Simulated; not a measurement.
# SnI2: the cell at several levels of theory

One table from this session's results is given with a row withheld; the runs are named, their logs left out.

Program: an electronic-structure code. PAW datasets, plane waves, zero pressure. The structure was generated, not taken from experiment, and needn't be the ground state; spin polarisation is off.

### Starting point

This is the cell as the run starts from it, not yet at rest; its lengths are not the crystal's.

Space group Fm-3m (No. 225), cubic; conventional cell a = 6.949 Å, 27.96 Å³ an atom. Near Sn stand 8 I at 3.01 Å; near I stand 4 Sn at 3.01 Å.

Structure file:

```cif
data_structure
_symmetry_space_group_name_H-M 'P 1'
_symmetry_Int_Tables_number 1
_cell_length_a 4.9134
_cell_length_b 4.9134
_cell_length_c 4.9134
_cell_angle_alpha 60.000
_cell_angle_beta 60.000
_cell_angle_gamma 60.000
_cell_volume 83.87
loop_
_atom_site_label
_atom_site_type_symbol
_atom_site_fract_x
_atom_site_fract_y
_atom_site_fract_z
_atom_site_occupancy
Sn1 Sn 0.00000 0.00000 0.00000 1
I1 I 0.25000 0.25000 0.25000 1
I2 I 0.75000 0.75000 0.75000 1
```

The first run:

input.yaml reads:

```yaml
crystal:
  lattice:
    - [0.0, 3.4742696771, 3.4742696771]
    - [3.4742696771, 0.0, 3.4742696771]
    - [3.4742696771, 3.4742696771, 0.0]
  atoms:
    - { symbol: Sn, position: [0.0, 0.0, 0.0] }
    - { symbol: I, position: [0.25, 0.25, 0.25] }
    - { symbol: I, position: [0.75, 0.75, 0.75] }
kpoints:
  mp_grid: { grid: [6, 6, 6] }
hamiltonian:
  xc: pbe
scf:
  occupations: { method: fermi_dirac, width: 0.02 }
relax:
  f_tol: 0.005
  cell: {}
```

Launch:

```bash
$ dft run input.yaml --threads 2 --pin off --max-ram 2211MiB --backend cpu --events-out ev --progress --plain --runs-dir out
```

Among the steps run: Relaxation with PBE; Relaxation with r2SCAN; Relaxing with PBEsol; LDA: cell and atoms; HSE06: cell and atoms.

One of the session's tables, all rows but one given; the rest of the session is left out.

It belongs to the step «The cells side by side». 

| level | a (Å) | volume (Å³/atom) |
| --- | --- | --- |
| PBE | 7.861 | 40.482 |
| r2SCAN | 7.829 | 39.986 |
| PBEsol | 7.685 | 37.830 |
| LDA | ? | ? |
| HSE06 | 7.809 | 39.690 |

Q: Estimate the row for LDA from the others.

As computed: a (Å): 7.606; volume (Å³/atom): 36.662. In the column «a (Å)» it is the lowest.

What this shows: The first relaxation changed the volume by +44.8 % from the start. The volume runs from LDA (least) to PBE (most), a spread of 10.4 %, or 3.4 % in length if all axes shared it alike. The meshes differ: PBE 6×6×6, r2SCAN 6×6×6, PBEsol 6×6×6, LDA 6×6×6, HSE06 4×4×4.

Wall time of the runs with 3 atoms in the input: PBEsol relaxation, 3.5 s; LDA relaxation, 3.9 s; PBE relaxation, 6.4 s; r2SCAN relaxation, 7.9 s; HSE06 relaxation, 46 s. They ran on 2 threads of Intel Xeon 6975P-C (Granite Rapids). This isn't a like-for-like benchmark. The hosts were shared, so the times are rough. The program was a development build.
